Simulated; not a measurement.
**P, fcc: geometry optimisation**

Method: DFT, PBE, plane waves (420 eV) with PAW, scalar-relativistic.

k-point mesh 14×14×14, Fermi-Dirac smearing 0.1 eV, no spin polarisation. Cell and atoms relax.

Starting structure:

```yaml
crystal:
  lattice:
    - [0.00000, 1.96707, 1.96707]
    - [1.96707, 0.00000, 1.96707]
    - [1.96707, 1.96707, 0.00000]
  atoms:
    - { symbol: P, position: [0.00000, 0.00000, 0.00000] }
```

Q: What cell does the relaxation end in?

A: Fm-3m with a = 3.875 Å; 14.55 Å³ per atom against 15.22 at the start (-4.4 %).

Q: How much energy does the relaxation gain?

A: 7.8 meV per atom.

Path of the relaxation (the plane waves are chosen anew near the end, which can shift the energy a little):

```csv
step,E − E(final) (meV/atom),V (Å³/atom),P (GPa),max force (eV/Å)
0,7.84,15.223,-3.62,0.000
1,0.17,14.665,-0.66,0.000
2,-0.08,14.548,0.04,0.000
3,0.00,14.548,0.02,0.000
```

Timing: the PBE relaxation behind this took 4.4 s of wall time on one thread of Intel Xeon Platinum 8259CL (Skylake/Cascade Lake). The host was shared with other jobs. The program was a development build.
